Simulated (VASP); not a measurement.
## Li2S in VASP 6.6.1, single-point calculation

INCAR

```
LREAL = .FALSE.
IBRION = -1
PREC = High
SIGMA = 0.01
LCHARG = .FALSE.
LWAVE = .FALSE.
METAGGA = R2SCAN
NBANDS = 13
ENCUT = 520
ALGO = Normal
ISMEAR = 0
LASPH = .TRUE.
EDIFF = 1E-7
NELM = 120
NSW = 0
ISIF = 2
```

KPOINTS

```
KPOINTS created by Atomic Simulation Environment
0
Gamma
8 8 8
0 0 0
```

POSCAR

```
S  Li
 1.0000000000000000
     0.0000000000000000    2.8452942164924329    2.8452942164924329
     2.8452942164924329    0.0000000000000000    2.8452942164924329
     2.8452942164924329    2.8452942164924329    0.0000000000000000
 S   Li
   1   2
Cartesian
 -0.0000000000000000 -0.0000000000000000  0.0000000000000000
  1.4226471082462164  1.4226471082462164  1.4226471082462164
  4.2679413247386497  4.2679413247386497  4.2679413247386497
```

The recommended PBE PAW datasets give the neutral cell 12 valence electrons.

Command

```
mpirun -np 1 vasp_std
```

OSZICAR

```
N       E                     dE             d eps       ncg     rms          rms(c)
DAV:   1     0.436085704863E+02    0.43609E+02   -0.54629E+03   754   0.918E+02
DAV:   2    -0.111871111042E+02   -0.54796E+02   -0.52187E+02   925   0.203E+02
DAV:   3    -0.192437423843E+02   -0.80566E+01   -0.79955E+01  1434   0.507E+01
DAV:   4    -0.194206969119E+02   -0.17695E+00   -0.17682E+00   965   0.109E+01
DAV:   5    -0.194252058055E+02   -0.45089E-02   -0.45088E-02  1211   0.133E+00    0.405E+00
DAV:   6    -0.173516982245E+02    0.20735E+01   -0.74086E-01  1110   0.558E+00    0.398E+00
DAV:   7    -0.173775929774E+02   -0.25895E-01   -0.23243E-01   859   0.269E+00    0.200E+00
DAV:   8    -0.173836647644E+02   -0.60718E-02   -0.13329E-02   889   0.861E-01    0.472E-01
DAV:   9    -0.173844306883E+02   -0.76592E-03   -0.37191E-03   869   0.470E-01    0.333E-01
DAV:  10    -0.173844596470E+02   -0.28959E-04   -0.29262E-04  1182   0.132E-01    0.394E-01
DAV:  11    -0.173844987404E+02   -0.39093E-04   -0.19285E-05   884   0.383E-02    0.385E-01
DAV:  12    -0.173844458016E+02    0.52939E-04   -0.66778E-05   904   0.570E-02    0.178E-01
DAV:  13    -0.173844508788E+02   -0.50771E-05   -0.14497E-05  1050   0.333E-02    0.116E-01
DAV:  14    -0.173844557504E+02   -0.48717E-05   -0.11626E-05   789   0.380E-02    0.174E-02
DAV:  15    -0.173844555150E+02    0.23546E-06   -0.18477E-06  1047   0.148E-02    0.983E-04
DAV:  16    -0.173844548047E+02    0.71029E-06   -0.22605E-07   885   0.543E-03    0.311E-03
DAV:  17    -0.173844546578E+02    0.14685E-06   -0.13989E-08   482   0.118E-03    0.289E-03
DAV:  18    -0.173844546942E+02   -0.36371E-07   -0.13466E-08   487   0.142E-03
   1 F= -.17384455E+02 E0= -.17384455E+02  d E =-.208850E-92
```

From OUTCAR

```
k-points           NKPTS =     29   k-points in BZ     NKDIM =     29   number of bands    NBANDS=     13

   NELECT =      12.0000    total number of electrons

   dimension x,y,z NGX =    30 NGY =   30 NGZ =   30
   dimension x,y,z NGXF=    48 NGYF=   48 NGZF=   48

  energy-cutoff  :      520.00
  volume of cell :       46.07
      direct lattice vectors                 reciprocal lattice vectors
     0.000000000  2.845294216  2.845294216    -0.175728751  0.175728751  0.175728751
     2.845294216  0.000000000  2.845294216     0.175728751 -0.175728751  0.175728751
     2.845294216  2.845294216  0.000000000     0.175728751  0.175728751 -0.175728751

 k-points in reciprocal lattice and weights: KPOINTS created by Atomic Simulation Env
   0.00000000  0.00000000  0.00000000       0.002
   0.12500000  0.00000000  0.00000000       0.016
   0.25000000  0.00000000  0.00000000       0.016
   0.37500000  0.00000000  0.00000000       0.016
   0.50000000  0.00000000  0.00000000       0.008
   0.12500000  0.12500000  0.00000000       0.012
   0.25000000  0.12500000  0.00000000       0.047
   0.37500000  0.12500000  0.00000000       0.047
   ...

 E-fermi :   1.3584

 k-point     1 :       0.0000    0.0000    0.0000
  band No.  band energies     occupation
      1     -44.4042      2.00000
      2     -44.3625      2.00000
      3     -10.2690      2.00000
      4       1.2159      2.00000
      5       1.2159      2.00000
      6       1.2159      2.00000
      7       6.2711      0.00000
      8       8.1284      0.00000
      9       8.1288      0.00000
     10       8.1288      0.00000
     11      12.9789      0.00000
     12      12.9789      0.00000
     13      14.6596      0.00000

 k-point     2 :       0.1250    0.0000    0.0000
  band No.  band energies     occupation
      1     -44.4026      2.00000
      2     -44.3640      2.00000
      3     -10.2112      2.00000
      4       0.6359      2.00000
      5       1.1285      2.00000
      6       1.1285      2.00000
      7       6.6899      0.00000
      8       8.3726      0.00000
      9       8.3730      0.00000
     10       8.5020      0.00000
     11      12.0846      0.00000
     12      12.0848      0.00000
     13      14.8071      0.00000

 k-point     3 :       0.2500    0.0000    0.0000
  band No.  band energies     occupation
      1     -44.3977      2.00000
      2     -44.3682      2.00000
      3     -10.0631      2.00000
      4      -0.4577      2.00000
      5       0.9377      2.00000
      6       0.9377      2.00000
      7       7.3765      0.00000
      8       8.6880      0.00000
      9       8.6883      0.00000
     10       9.3874      0.00000
     11      11.7539      0.00000
     12      11.7542      0.00000
     13      15.2618      0.00000

 k-point     4 :       0.3750    0.0000    0.0000
  band No.  band energies     occupation
      1     -44.3907      2.00000
      2     -44.3747      2.00000
      3      -9.9008      2.00000
      4      -1.3400      2.00000
      5       0.7695      2.00000
      6       0.7695      2.00000
      7       7.9515      0.00000
      8       8.5433      0.00000
      9       8.5435      0.00000
     10      10.1105      0.00000
     11      12.9403      0.00000
     12      12.9406      0.00000
     13      15.8663      0.00000

 ...

  Total       -0.0760221     -0.0760221     -0.0760221      0.0000000     -0.0000000      0.0000000
  in kB       -2.6438634     -2.6438634     -2.6438634      0.0000000     -0.0000000      0.0000000
  external PRESSURE =      -2.6438634 kB  Pullay stress =       0.0000000 kB

 POSITION                                       TOTAL-FORCE (eV/Angst)
 -----------------------------------------------------------------------------------
      0.00000      0.00000      0.00000         0.000000     -0.000000      0.000000
      1.42265      1.42265      1.42265        -0.000000     -0.000000      0.000000
      4.26794      4.26794      4.26794         0.000000      0.000000     -0.000000
 -----------------------------------------------------------------------------------
    total drift:                               -0.000000      0.000000      0.000000

  FREE ENERGIE OF THE ION-ELECTRON SYSTEM (eV)
  ---------------------------------------------------
  free  energy   TOTEN  =       -17.3844546942 eV

  energy  without entropy=      -17.3844546942  energy(sigma->0) =      -17.38445469
```

It converged. Results: gap between bands v and c on the k mesh 3.86 eV; least direct gap on the k mesh 5.06 eV; pressure -0.3 GPa. Band v is the last that the valence electrons fill when counted band by band, and c is the next.

On sound settings r²SCAN gives a gap of 3.86 eV on its mesh and a pressure of -0.1 GPa for the intended cell.

The run took about 71 s on one core of a shared host (Intel Xeon Platinum 8488C) and held 0.14 GiB at most.
